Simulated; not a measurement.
In₄As₃N as one 8-atom ordering on the zincblende lattice, 8 atoms and 102 valence electrons in a cell of about 198 Å³, was run 6 times, each time on 4 threads of Arm Neoverse V2, on a shared host.

```tsv
run	k mesh	irreducible k	cutoff (eV)	plane waves	bands	SCF iterations	wall time	peak host memory (GiB)
relaxation, PBE	4×4×4	10	420	3959	62	52	17 s	0.59
relaxation, r2SCAN	4×4×4	10	500	4945	62	34	?	?
bands, PBE	4×4×4	10	420	3887	57	7	?	?
single point, r2SCAN	4×4×4	10	500	4945	57	8	7.2 s	0.91
single point, HSE06	4×4×4	10	420	3887	57	25	?	?
single point, PBE+SOC	4×4×4	10	420	3887	114	9	32 s	2.1
```

Problem. What time and memory did the runs marked ? need?

Solution.
```json
{"run": "relaxation, r2SCAN", "wall time": "24 s", "peak host memory (GiB)": "0.94"}
{"run": "bands, PBE", "wall time": "11 s", "peak host memory (GiB)": "0.77"}
{"run": "single point, HSE06", "wall time": "2.6 min", "peak host memory (GiB)": "3.9"}
```

Only the levels marked +SOC include spin-orbit coupling.
